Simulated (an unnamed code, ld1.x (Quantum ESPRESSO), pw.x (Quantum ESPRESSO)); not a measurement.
Equation-of-state test of one TM potential (tungsten)

ld1.x (Quantum ESPRESSO) 7.5 input, shortened:

```
&input
   title='W', zed=74., rel=1, dft='PBE', iswitch=3,
   config='[Xe] 4f14 5d4 6s2 6p0'
 /
 &inputp
   pseudotype=2, tm=.true., lloc=0,
   nlcc=.true., new_core_ps=.true., rcore=2.20
 /
3
6P  2  1   0.00   0.00  2.55  2.55  0.0
5D  3  2   4.00   0.00  2.20  2.20  0.0
6S  1  0   2.00   0.00  2.45  2.45  0.0
 &test
   configts(1)='5d4 6s2 6p0'
 /
```

Crystal test: sc W in pw.x 7.5, no spin, 12³ k-points, Fermi–Dirac smearing 0.01 Ry, cutoffs 50/200 Ry. The reference is all-electron LAPW (unnamed code) with the same functional, mesh and smearing; V0 and B0 come from Birch–Murnaghan fits to the pressures at five volumes. Errors are pseudo minus all-electron; Δ is the rms difference of the E(V) curves that follow from these fits, minima aligned, over ±6 % about the mean V0. Mesh and smearing are coarse, so the numbers serve the comparison and aren't converged zero-temperature values; the lattice is a test structure that the element need not adopt.

```csv
V (Å³/atom),P all-electron (GPa),P pseudo (GPa)
17.612,9.79,17.73
18.076,3.46,10.68
18.539,-2.09,4.49
19.002,-6.95,-0.97
19.466,-11.21,-5.76
```

All-electron: a0 = 2.638 Å (V0 = 18.36 Å³/atom), B0 = 216.4 GPa.

Pseudopotential: mean pressure error (GPa): +6.63; a0 (Å): 2.664; a0 error (%): +1.00; B0 error (%): -1.3; Δ (meV/atom): 26.3. This is a poor potential for the solid.

Question: At the middle volume, how do free energy and pressure move when the wave cutoff is lowered (ecutrho kept at four times it)?

Answer:

| cutoff (Ry) | shift of F (meV/atom) | shift of P (GPa) |
| --- | --- | --- |
| 22 | +866.6 | -33.80 |
| 30 | +46.6 | -3.31 |
| 40 | +3.0 | +0.01 |

The run at the middle volume (84 k-points, 6 iterations) took about 8.7 s on one core of a shared host (Neoverse-N1, 64 threads, 124 GiB, load 58).
